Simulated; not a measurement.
**Energy ranking of Hf3Si2W structures**

Level of theory: DFT PBE, scalar-relativistic, plane waves, PAW. All cells share a 420 eV cutoff and Γ-centred k meshes spaced at most about 0.3 Å⁻¹ (about 0.25 or finer for metals, 2π included). No spin polarisation.

Formation energies are uncorrected and refer to the elements' standard structures at the same level.

All energies are static (0 K, no zero-point motion). Larger cells and other orderings weren't all tried, so the list isn't exhaustive. These runs have no spin–orbit coupling, which can matter for Hf and W.

Invented guesses were relaxed alike, and ends that match in structure were merged. ΔE counts from the first row. Coordination counts Si atoms around Hf and W (those within 1.25 times the shortest such distance or 1.15 times the sum of covalent radii, 1.27 where that leaves under three; the shortest distance is added where it exceeds 1.18 times the sum of covalent radii; a slash parts the counts of unlike sites). The ends were matched against large subsets of the Crystallography Open Database and the Materials Project, so a missing match doesn't prove that a structure is unreported.

| # | reached from | type and space group | atoms | Å³/atom | coordination | ΔE (meV/atom) | gap on mesh (eV) | in databases |
| --- | --- | --- | --- | --- | --- | --- | --- | --- |
| 1 | Zr2CuSb3 type (P-4m2) | P-4m2 (No. 115) | 6 | 18.0 | Hf 4/5, W 4 | 0 | 0.00 | no match |
| 2 | YB2Ru3 type (P6/mmm) | P6/mmm (No. 191) | 6 | 19.3 | Hf 4, W 6 | 978 | 0.00 | no match |
| 3 | Zr2CoMo3 type (R-3m) | R-3m (No. 166) | 6 | 20.1 | Hf 6, W 6 from 3.3 Å | 1149 | 0.00 | no match |
| 4 | random cell | I4/mmm (No. 139) | 6 | 25.2 | Hf 2/8 from 3.7 Å, W 8 from 3.7 Å | 1978 | 0.00 | no match |

The lowest: Space group P-4m2 (No. 115), tetragonal, a = 3.831 Å, c = 7.372 Å. Around Hf on a site of symmetry -4m2 lie 4 W at 2.71 Å, 4 Si at 2.73 Å, 4 Hf at 3.29 Å and 4 Hf at 3.83 Å; Hf on a site of symmetry 2mm is surrounded by 5 Si at 2.75–2.81 Å, 2 W at 3.29 Å, 6 Hf at 3.29–3.38 Å and 4 Hf at 3.83 Å; Si is surrounded by 2 W at 2.73 Å and 7 Hf at 2.73–2.81 Å; W is surrounded by 4 Hf at 2.71 Å, 4 Si at 2.73 Å and 4 Hf at 3.29 Å. Its energy over the elements is −0.57 eV/atom. A negative formation energy is needed for stability but isn't enough: competing phases decide. An observed structure of this formula, if there is one, may be missing.

```cif
data_structure
_symmetry_space_group_name_H-M 'P-4m2'
_symmetry_Int_Tables_number 115
_cell_length_a 3.8309
_cell_length_b 3.8309
_cell_length_c 7.3721
_cell_angle_alpha 90.000
_cell_angle_beta 90.000
_cell_angle_gamma 90.000
_cell_volume 108.19
loop_
_atom_site_label
_atom_site_type_symbol
_atom_site_symmetry_multiplicity
_atom_site_Wyckoff_symbol
_atom_site_fract_x
_atom_site_fract_y
_atom_site_fract_z
_atom_site_occupancy
Hf1 Hf 1 b 0.50000 0.50000 0.00000 1
Hf2 Hf 2 g 0.00000 0.50000 0.36304 1
Si1 Si 2 g 0.00000 0.50000 0.73642 1
W1 W 1 a 0.00000 0.00000 0.00000 1
```

The second: Space group P6/mmm (No. 191), hexagonal, a = 5.515 Å, c = 4.391 Å. Hf is surrounded by 4 Si at 2.71 Å, 4 Hf at 2.76 Å and 4 W at 3.52 Å; Si is surrounded by 6 Hf at 2.71 Å, 3 W at 3.18 Å and 3 Si at 3.18 Å; around W lie 6 Si at 3.18 Å and 12 Hf at 3.52 Å. Counting Si atoms around Hf and W, the first has Hf 4/5, W 4 and the second has Hf 4, W 6. Cells relaxed within their symmetry can be saddle points. Some candidate types were left out of the draw beforehand, so a known form may be missing.
